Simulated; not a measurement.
Level of theory: DFT PBE, scalar-relativistic, plane waves, PAW. All cells share a 420 eV cutoff and Γ-centred k meshes spaced at most about 0.3 Å⁻¹ (about 0.25 or finer for metals, 2π included). No spin polarisation.

Each guess is relaxed in cell and atoms at zero pressure, on a coarse mesh first where it starts far from rest and then on a converged one. The steps can't lower the symmetry of the start, but it can rise. Energies are static (0 K, no zero-point motion).

Two unrelaxed guesses for SbS₃:

A.

```
Sb S
1.0
     4.07884    0.00000    0.00000
    -2.03942    3.53238    0.00000
     0.00000    0.00000    7.93847
Sb S
1 3
Direct
  0.00000 0.00000 0.50000
  0.50000 0.00000 0.50000
  0.00000 0.50000 0.50000
  0.50000 0.50000 0.50000
```

B.

```
Sb S
1.0
     0.00000    4.06719    4.06719
     4.06719    0.00000    4.06719
     4.06719    4.06719    0.00000
Sb S
1 3
Cartesian
  0.0000 0.0000 0.0000
  2.0336 2.0336 2.0336
  6.1008 6.1008 6.1008
  4.0672 4.0672 4.0672
```

Question: Which guess leads to the lower structure, and by how much?

Answer: B ends lower, by 53 meV/atom. A: P6/mmm at 28.6 Å³/atom → P6/mmm at 21.5 Å³/atom; B: Fm-3m at 33.6 Å³/atom → Fm-3m (BiF3 (D0_3) type) at 18.7 Å³/atom. Counting S atoms around Sb (those within 1.25 times the shortest such distance or 1.15 times the sum of covalent radii, 1.27 where that leaves under three; a plus sign parts nearer from farther groups; the shortest distance is added where it exceeds 1.18 times the sum of covalent radii), the end of A has Sb 6 and the end of B has Sb 8+6 from 2.9 Å. End of A. Conventional cell: a = 5.521 Å, c = 3.258 Å. Sb has 6 S at 2.76 Å and 2 Sb at 3.26 Å; S is surrounded by 4 S at 2.76 Å, 2 Sb at 2.76 Å and 2 S at 3.26 Å. End of B. Conventional cell: a = 6.684 Å. Around Sb lie 8 S at 2.89 Å and 6 S at 3.34 Å; around S on a site of symmetry -43m lie 4 S at 2.89 Å, 4 Sb at 2.89 Å and 6 S at 3.34 Å; S on a site of symmetry m-3m has 8 S at 2.89 Å and 6 Sb at 3.34 Å.

Ends held by symmetry can be saddle points. Neither end is the lowest form computed: that has space group Im-3m (No. 229) and lies 299 meV/atom below the better end. Even the lowest of the cells shown lies +0.58 eV/atom against the elements. These runs have no spin–orbit coupling, which can matter for Sb. In Fm-3m, P6/mmm an odd number of electrons in the primitive cell allows no gap without spin; a larger cell or a magnetic state could open one. Some candidate types were left out of the draw beforehand, so a known form may be missing.
